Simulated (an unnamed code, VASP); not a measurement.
# Two plane-wave programs on BeSe

```
CELL_PARAMETERS angstrom
3.87463 0.00000 0.00000
-1.93731 3.35552 0.00000
0.00000 0.00000 6.66149
ATOMIC_POSITIONS crystal
Be 0.33333 0.66667 0.25000
Be 0.66667 0.33333 0.75000
Se 0.66667 0.33333 0.25000
Se 0.33333 0.66667 0.75000
```

Change from the starting cell: epitaxial_xy strain +5.6%.

Alike in both runs: task single point; functional PBE; k mesh 12 × 12 × 4; occupations fermi-dirac, width 0.02 eV; no spin polarisation.

|  | VASP | unnamed code |
| --- | --- | --- |
| version | VASP 6.6.1 | unnamed code |
| potentials or method | VASP PAW PBE potentials, release 64 (Be, Se) | plane waves, PAW |
| plane-wave cutoff (eV) | 520 | 420 |
| valence electrons in the cell | 16 | 36 |

The unnamed code gave:

```
gap on the k mesh at the Fermi level (eV)       : 2.66
pressure (GPa)                                  : -6.1
largest component of the traceless stress (GPa) : 5.81
```

Which values does VASP return?

gap on the k mesh at the Fermi level (eV): 2.67; pressure (GPa): -6.0; largest component of the traceless stress (GPa): 5.71.

The two sets of potentials don't hold the same shells in valence.

Caveats: this functional lacks dispersion, which binds the layers, so the pressure and a relaxed spacing across them are unreliable. A k mesh can miss the band edges.
